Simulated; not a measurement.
The calculation used DFT PBE, scalar-relativistic, plane waves, PAW, and for the lanthanide a 4f-in-core norm-conserving potential. Settings: cutoff 690 eV, Γ-centred meshes spaced at most about 0.3 Å⁻¹, and about 0.25 Å⁻¹ or finer for metals (2π included), Gaussian smearing. No spin polarisation.

Each guess is relaxed in cell and atoms at zero pressure, on a coarse mesh first where it starts far from rest and then on a converged one. The steps can't lower the symmetry of the start, but it can rise. Energies are static (0 K, no zero-point motion).

Two unrelaxed guesses for Ba3Tb:

A.

```cif
data_structure
_symmetry_space_group_name_H-M 'Pm-3m'
_symmetry_Int_Tables_number 221
_cell_length_a 5.6772
_cell_length_b 5.6772
_cell_length_c 5.6772
_cell_angle_alpha 90.000
_cell_angle_beta 90.000
_cell_angle_gamma 90.000
_cell_volume 182.98
loop_
_atom_site_label
_atom_site_type_symbol
_atom_site_symmetry_multiplicity
_atom_site_Wyckoff_symbol
_atom_site_fract_x
_atom_site_fract_y
_atom_site_fract_z
_atom_site_occupancy
Ba1 Ba 3 c 0.50000 0.50000 0.00000 1
Tb1 Tb 1 a 0.00000 0.00000 0.00000 1
```

B.

```cif
data_structure
_symmetry_space_group_name_H-M 'R-3c:H'
_symmetry_Int_Tables_number 167
_cell_length_a 7.0455
_cell_length_b 7.0455
_cell_length_c 19.1051
_cell_angle_alpha 90.000
_cell_angle_beta 90.000
_cell_angle_gamma 120.000
_cell_volume 821.31
loop_
_atom_site_label
_atom_site_type_symbol
_atom_site_symmetry_multiplicity
_atom_site_Wyckoff_symbol
_atom_site_fract_x
_atom_site_fract_y
_atom_site_fract_z
_atom_site_occupancy
Ba1 Ba 18 e 0.36870 0.00000 0.25000 1
Tb1 Tb 6 b 0.33333 0.66667 0.16667 1
```

Problem. Where do they end, and which end is lower?

Solution. A ends lower, by 89 meV/atom. A: Pm-3m at 45.7 Å³/atom → Pm-3m (Cu3Au (L1_2) type) at 51.2 Å³/atom; B: R-3c at 34.2 Å³/atom → R-3c at 53.0 Å³/atom. Counting all near atoms (those within 1.25 times the shortest distance at each site; a plus sign parts nearer from farther groups), the end of A has Ba 12, Tb 12 and the end of B has Ba 2+12, Tb 12. End of A. Conventional cell: a = 5.894 Å. Ba is surrounded by 4 Tb at 4.17 Å and 8 Ba at 4.17 Å; Tb has 12 Ba at 4.17 Å. End of B. Conventional cell: a = 10.507 Å, c = 13.299 Å. Around Ba lie 2 Ba at 3.76 Å, 4 Tb at 4.17–4.23 Å and 8 Ba at 4.53–4.69 Å; Tb is surrounded by 12 Ba at 4.17–4.23 Å.

Ends held by symmetry can be saddle points. Neither end is the lowest form computed: that has the BiF3 (D0_3) type, space group Fm-3m (No. 225) and lies 23 meV/atom below the better end. Even the lowest of the cells shown lies +0.24 eV/atom against the elements. Some candidate types were left out of the draw beforehand, so a known form may be missing.

The lanthanide is trivalent by construction, without f bands, f moments or other valences. The reference runs of the other elements, and any phases without the lanthanide, used 420 eV, which shifts energies against them by under 10 meV/atom. The lanthanide's reference is the lowest of its hcp, dhcp and fcc cells.
